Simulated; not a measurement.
# CsCl: from a first guess to the relaxed zincblende type

First guess:

```
CELL_PARAMETERS angstrom
0.00000 3.21951 3.21951
3.21951 0.00000 3.21951
3.21951 3.21951 0.00000
ATOMIC_POSITIONS crystal
Cs 0.00000 0.00000 0.00000
Cl 0.25000 0.25000 0.25000
```

Computed with DFT, PBE, PAW with the program's default frozen-core files, scalar-relativistic.

Cell and atoms relax within the symmetry of the start on a 10×10×10 k mesh with 0.03 eV Fermi–Dirac smearing.

The start is built from a prototype, known or not as a phase of this compound; the cutoff is 420 eV.

Spin–orbit coupling is left out, though it moves levels of the heavy atoms by tenths of an eV or more.

(1) What is the pressure of the first guess?

(2) What does it relax to?

(3) How much energy does the relaxation release?

## Answers

(1) 18.81 GPa.

(2) a = 7.820 Å, b = 7.820 Å, c = 7.820 Å, α = 90.00°, β = 90.00°, γ = 90.00° (conventional cell), 59.79 Å³ per atom:
Space group F-43m (No. 216). a = 7.820 Å, b = 7.820 Å, c = 7.820 Å, α = 90.00°, β = 90.00°, γ = 90.00°
```
atom  site  symmetry       x       y       z
  Cs    4a      -43m  0.0000  0.0000  0.0000
  Cl    4d      -43m  0.2500  0.2500  0.7500
```

(3) 907 meV/atom.

Timing: the run behind this (2 atoms in its input) took 36 s of wall time on one thread of Arm Neoverse V2. The command was `dft run input.yaml --threads 1 --pin off --max-ram 2048MiB --backend cpu --events-out ev --progress --plain --runs-dir out`. The host was shared with other jobs. The program was a development build.
